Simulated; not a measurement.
**Slab of bcc Fe (100), 2 layers**

The slab is cut from the bcc crystal, the stable phase, as relaxed on PAW files (11.76 Å³/atom), with 16 Å of vacuum and a dipole correction:

```
CELL_PARAMETERS angstrom
2.86545 0.00000 0.00000
0.00000 2.86545 0.00000
0.00000 0.00000 17.43270
ATOMIC_POSITIONS crystal
Fe 0.25000 0.25000 0.45891
Fe 0.75000 0.75000 0.54109
```

All numbers are r²SCAN results (scalar-relativistic) from the program, with a Γ-centred 11×11×1 k mesh, Fermi–Dirac smearing of 0.08 eV, spin-polarised from start moments Fe1 2.5, Fe2 2.5 μB. Methods: LAPW: all electrons, basis error target 1 meV/atom; PAW: frozen-core files, cutoff 500 eV.

The bulk energy comes from a cell in the slab's orientation on a 11×11×11 mesh. The surface energy is (E(slab) − N·E(bulk))/2A at zero smearing, the mean of both faces; thin slabs carry quantum-size effects.

Other magnetic orders may lie lower. The PAW files were made under PBE.

Q: As cut, the LAPW slab lies 2.558 eV above 2 atoms of bulk. What surface energy is that?

A: Over two faces of 8.21 Å² it is 155.8 meV/Å², and times 16.02 J/m² per eV/Å² that gives γ = 2.496 J/m².

```json
{"method": "LAPW", "γ as cut (J/m²)": "2.496", "γ relaxed (J/m²)": "2.428", "Φ as cut (eV)": "3.81", "Φ relaxed (eV)": "3.86"}
{"method": "PAW", "γ as cut (J/m²)": "2.500", "γ relaxed (J/m²)": "2.433", "Φ as cut (eV)": "3.82", "Φ relaxed (eV)": "3.87"}
```

Q: How do the spacings between the planes relax?

A: From the bottom face up: d12 -10.0 % of 1.433 Å.

Q: How do the moments vary through the slab?

A: Fe1 3.09, Fe2 3.09 μB in the LAPW spheres; the bulk has Fe 2.79 μB.

Q: A field of 0.2 V/Å is applied along the normal, atoms held. What follows?

A: LAPW finds an induced dipole of 0.0428 e·Å a cell (PAW 0.0429), that is 4.72 Å for 4πα over the area, against 1.29 Å between the outer atoms.

Q: What changes if the vacuum is set to 11 Å?

A: LAPW then gives: no gap, work function 3.86 eV; PAW: no gap, work function 3.86 eV. The program warns that the vacuum is too thin.

Run times: 10 timed runs behind this (inputs of 2 atoms) took 7 s to 2.7 min of wall time each (median 57 s), on 2 threads of Arm Neoverse V2. Launch command: `dft run input.yaml --threads 2 --pin off --max-ram 6144MiB --backend cpu --events-out ev --progress --plain --runs-dir out`. The hosts were shared with other jobs. The program was a development build.
